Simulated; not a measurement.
# What a trial cell of Sr3Y relaxes into

Theory: DFT PBE, scalar-relativistic, plane waves, PAW. Cutoff 420 eV, Γ-centred k mesh, Gaussian smearing, no spin polarisation in the final step.

The start puts Sr3Y on the Na3As structure type (P6_3/mmc, No. 194), with Y in place of As, Sr in place of Na, at a guessed volume.

```yaml
crystal:
  lattice:
    - [5.75293, 0.00000, 0.00000]
    - [-2.87647, 4.98218, 0.00000]
    - [0.00000, 0.00000, 10.05051]
  atoms:
    - { symbol: Sr, position: [0.00000, 0.00000, 0.25000] }
    - { symbol: Sr, position: [0.00000, 0.00000, 0.75000] }
    - { symbol: Sr, position: [0.33333, 0.66667, 0.58330] }
    - { symbol: Sr, position: [0.66667, 0.33333, 0.08330] }
    - { symbol: Sr, position: [0.33333, 0.66667, 0.91670] }
    - { symbol: Sr, position: [0.66667, 0.33333, 0.41670] }
    - { symbol: Y, position: [0.33333, 0.66667, 0.25000] }
    - { symbol: Y, position: [0.66667, 0.33333, 0.75000] }
```

Cell and atoms relax at zero pressure; the relaxation can't lower the symmetry of the start. After a coarse first stage the cell is made exact in the group found at 0.06 Å.

Energies over the elements count from the elements' standard structures at the same level, with no empirical corrections.

**Question.** Which crystal results?

**Answer.** It keeps P6_3/mmc (No. 194). The result has the Na3As structure. Conventional cell: a = 6.430 Å, c = 11.301 Å. Sr on Wyckoff site b (2 atoms of the primitive cell) has 3 Y at 3.71 Å and 6 Sr at 4.18 Å; around Sr on Wyckoff site f (4 atoms of the primitive cell) lie 1 Y at 3.73 Å, 1 Sr at 3.84 Å, 6 Sr at 4.13–4.18 Å and 3 Y at 4.18 Å; Y has 5 Sr at 3.71–3.73 Å and 6 Sr at 4.18 Å.

```xyz
8
Lattice="6.4302 0.0000 0.0000 -3.2151 5.5687 0.0000 0.0000 0.0000 11.3011" Properties=species:S:1:pos:R:3 pbc="T T T"
Sr    0.0000    0.0000    2.8253
Sr    0.0000    0.0000    8.4758
Sr    0.0000    3.7125    6.5560
Sr    3.2151    1.8562    0.9055
Sr    0.0000    3.7125   10.3955
Sr    3.2151    1.8562    4.7450
Y     0.0000    3.7125    2.8253
Y     3.2151    1.8562    8.4758
```

**Question.** What are its volume, energy, density and gap?

**Answer.** The volume per atom is 50.58 Å³ and the density is 2.89 g/cm³. The energy over the elements is 0.31 eV/atom. The gap on the 6×6×4 mesh is 0 eV (a metal).

The final run used a 6×6×4 mesh on its 8-atom cell and 0.10 eV smearing. For metals, differences of a few meV/atom aren't resolved. A structure relaxed within its symmetry needn't be a true minimum.

Cost: 3 runs of about 3.7 core-minutes in all, on Arm Neoverse V1 (shared hosts).